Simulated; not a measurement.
zircon-structured ThSiO₄

The computed numbers are results of PBE, scalar-relativistic (no spin polarisation) in a plane-wave PAW code at 420 eV, Γ-centred 4×4×4 mesh, 0.05 eV Gaussian smearing; PAW files: the program's generated set soft_2.

```xyz
12
Lattice="-3.5984 3.5984 3.1758 3.5984 -3.5984 3.1758 3.5984 3.5984 -3.1758" Properties=species:S:1:pos:R:3 pbc="T T T"
Si    0.0000    0.0000    3.1758
Si    3.5984    0.0000    1.5879
Th    0.0000    3.5984    1.5879
Th    0.0000    0.0000    0.0000
O     3.5984    2.3292   -1.0580
O     3.5984    1.2691    2.6459
O     3.5984   -1.2691    2.6459
O     0.0000    1.2691    2.1178
O     1.2691    0.0000    4.2338
O     4.8675    0.0000    0.5299
O     2.3292    0.0000    0.5299
O     2.3292    3.5984    1.0580
```

The start was a prototype's sites filled with these elements; the Crystallography Open Database holds the compound in this structure.

Cell and atoms are those of this level's equilibrium.

Elastic constants come from the stress of slightly strained cells with relaxed atoms, in GPa, Voigt order xx, yy, zz, yz, xz, xy in the Cartesian frame of the vectors above.

```
284.7  44.8 116.6   0.0   0.0   0.0
 44.8 284.7 116.6   0.0   0.0   0.0
116.6 116.6 372.5   0.0   0.0   0.0
  0.0   0.0   0.0  59.6   0.0   0.0
  0.0   0.0   0.0   0.0  59.6   0.0
  0.0   0.0   0.0   0.0   0.0  16.6
```

Question: Work out the Voigt, Reuss and Hill moduli.

Answer: Voigt: K = (C11 + C22 + C33 + 2(C12 + C13 + C23))/9 = 166 GPa, G = (C11 + C22 + C33 − C12 − C13 − C23 + 3(C44 + C55 + C66))/15 = 71 GPa. Reuss, from the compliances S = C⁻¹: K = 157 GPa, G = 44 GPa. Hill means: K = 162 GPa, G = 58 GPa.

Question: And Young's modulus, Poisson's ratio, Pugh's ratio and the anisotropy?

Answer: E = 9KG/(3K + G) = 155 GPa, ν = (3K − 2G)/(6K + 2G) = 0.34, K/G = 2.79 (over the 1.75 that Pugh's rule, made for metals, takes as the line between brittle and ductile), universal anisotropy index 5G_V/G_R + K_V/K_R − 6 = 3.1. The eigenvalues of C are 16.6, 60, 60, 185, 240, 517 GPa, all positive.

Question: What sound velocities and Debye temperature follow for a polycrystal?

Answer: With a density of 6.544 g/cm³ (mean mass 54.0 u, 13.71 Å³/atom), K = 161.8 and G = 57.9 GPa from the unrounded constants, v_l = √((K + 4G/3)/ρ) = 6040 m/s and v_t = √(G/ρ) = 2970 m/s. The mean [(1/v_l³ + 2/v_t³)/3]^(−1/3) is 3340 m/s, and θ_D = (ħ/k_B)(6π²/V)^(1/3) v_m ≈ 420 K, with V the volume an atom. This is the low-temperature, elastic estimate.

The equation of state, an independent route, gives B0 = 156 GPa; its match is the Reuss value, 157 GPa, which holds for uniform pressure.

These numbers lack spin–orbit coupling.

The lattice is stiffest along c and remarkably soft in one shear: C33 is 372.5 GPa against 284.7 GPa for C11, while C66 is only 16.6 GPa. In the zircon structure, chains of edge-sharing SiO₄ tetrahedra and ThO₈ polyhedra run along c, so axial compression works directly against strong Si–O bonds and cation repulsion across the shared edges. The xy shear can instead be taken up largely by bending of the softer, more ionic Th–O links, perhaps with some twisting of the tetrahedra about c, which probably explains the small C66. The other in-plane shear, governed by C11 − C12, is much stiffer.

This single soft shear drives the wide gap between the Voigt and Reuss shear moduli, so the Hill value and the Debye temperature derived from it are less certain than the bulk modulus. The high K/G likewise reflects easy shear, not ductility, in a silicate expected to be brittle. Positive eigenvalues establish stability against small homogeneous strains, but not against finite-wavelength phonons or transformation to monoclinic huttonite.

Wall times with 12 atoms in the input, where recorded: PBE single point, 3.8 s; PBE fixed-volume relaxation (7 runs), 4 to 4.7 s each; PBE elastic-constant run, 55 s. They ran on 8 threads (processor not recorded). This isn't a like-for-like benchmark. The program was a development build.
